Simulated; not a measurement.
Level of theory: DFT PBE, scalar-relativistic, plane waves, PAW. Settings: cutoff 420 eV, Γ-centred meshes spaced at most about 0.3 Å⁻¹, and about 0.25 Å⁻¹ or finer for metals (2π included), Gaussian smearing. No spin polarisation.

These are static total energies at zero pressure.

Task: Which of these relaxed structures of SnGe3Te4 is the lowest in energy?
A. Space group R3m (No. 160), trigonal, a = 8.609 Å, c = 11.201 Å. Around Sn lie 6 Te at 3.03–3.20 Å; Ge is surrounded by 3 Te at 2.86–2.88 Å and 3 Te at 3.37–3.39 Å; Te on a site of symmetry m is surrounded by 2 Ge at 2.86 Å, 2 Sn at 3.03–3.20 Å and 2 Ge at 3.39 Å; around Te on a site of symmetry 3m lie 3 Ge at 2.88 Å and 3 Ge at 3.37 Å.
B. Space group I4/mmm (No. 139), tetragonal, a = 6.122 Å, c = 12.228 Å. Sn has 6 Te at 3.06–3.14 Å; Ge on a site of symmetry -4m2 is surrounded by 6 Te at 3.06 Å; Ge on a site of symmetry 4/mmm is surrounded by 6 Te at 2.97–3.06 Å; Te on a site of symmetry mmm has 4 Ge at 3.06 Å and 2 Sn at 3.06 Å; 1 more site not described.

Result: A. The other, B, lies 16 meV/atom higher. Counting Te atoms around Ge and Sn (those within 1.25 times the shortest such distance or 1.15 times the sum of covalent radii; a plus sign parts nearer from farther groups; the shortest distance is added where it is long for a bond; a slash parts the counts of unlike sites): A has Sn 6, Ge 3+3; B has Sn 6, Ge 6/6 from 3.1 Å. Both come from invented guesses.

For metals, differences of a few meV/atom aren't resolved. These runs have no spin–orbit coupling, which can matter for Te. Cells relaxed within their symmetry can be saddle points. Some types were kept out of the candidates beforehand, so the set may lack a known form.
